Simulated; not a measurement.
An ordered 4-atom cell of KLaSe2 on the rocksalt lattice (R-3m) was relaxed with 5 functionals, cell and atoms free, the symmetry of the start kept (meshes: PBE 6×6×6, r2SCAN 6×6×6, PBEsol 6×6×6, LDA 6×6×6, HSE06 4×4×4). All values are calculated for a non-magnetic cell, which may be hypothetical.

The HSE06 result:
```yaml
crystal:
  lattice:
    - [2.21713, 1.28006, 7.64044]
    - [-2.21713, 1.28006, 7.64044]
    - [0.00000, -2.56012, 7.64044]
  atoms:
    - { symbol: K, position: [0.00000, 0.00000, 0.00000] }
    - { symbol: La, position: [0.50000, 0.50000, 0.50000] }
    - { symbol: Se, position: [0.23739, 0.23739, 0.23739] }
    - { symbol: Se, position: [0.76261, 0.76261, 0.76261] }
```

It is trigonal, R-3m (No. 166); a = 4.434 Å, c = 22.921 Å in the conventional setting, 32.53 Å³ an atom. Around K lie 6 Se at 3.37 Å; around La lie 6 Se at 3.03 Å; around Se lie 3 La at 3.03 Å and 3 K at 3.37 Å.

**Question.** How does the cell change with PBEsol?

**Answer.** a = 4.387 Å, c = 22.571 Å; the volume differs by -3.6 % from HSE06's. K has 6 Se at 3.33 Å; La has 6 Se at 3.00 Å; Se has 3 La at 3.00 Å and 3 K at 3.33 Å.

**Question.** How does the cell change with r2SCAN?

**Answer.** a = 4.439 Å, c = 22.816 Å; the volume differs by -0.3 % from HSE06's. K has 6 Se at 3.36 Å; La has 6 Se at 3.03 Å; Se has 3 La at 3.03 Å and 3 K at 3.36 Å.

**Question.** Held at the r2SCAN cell, what mean stress do LDA and PBE find, and does its sign point to their own minimum?

**Answer.** Yes. LDA -2.94 GPa, and its relaxed volume is -7.3 % from r2SCAN's; PBE +0.37 GPa, and its relaxed volume is +1.3 % from r2SCAN's. Compression counts positive, so a positive stress asks for a larger cell.

Wall time of the runs with 4 atoms in the input: LDA single point, 9.2 s; PBE band structure, 13 s; LDA relaxation, 40 s; PBEsol relaxation, 45 s; PBE relaxation, 55 s; r2SCAN relaxation, 66 s; HSE06 relaxation, 9 min. They ran on 2 threads of Arm Neoverse N1. Launch command: `dft run input.yaml --threads 2 --pin off --max-ram 2211MiB --backend cpu --events-out ev --progress --plain --runs-dir out`. The times give a sense of scale, and aren't a controlled comparison. The hosts were shared, so the times are rough. The program was a development build.
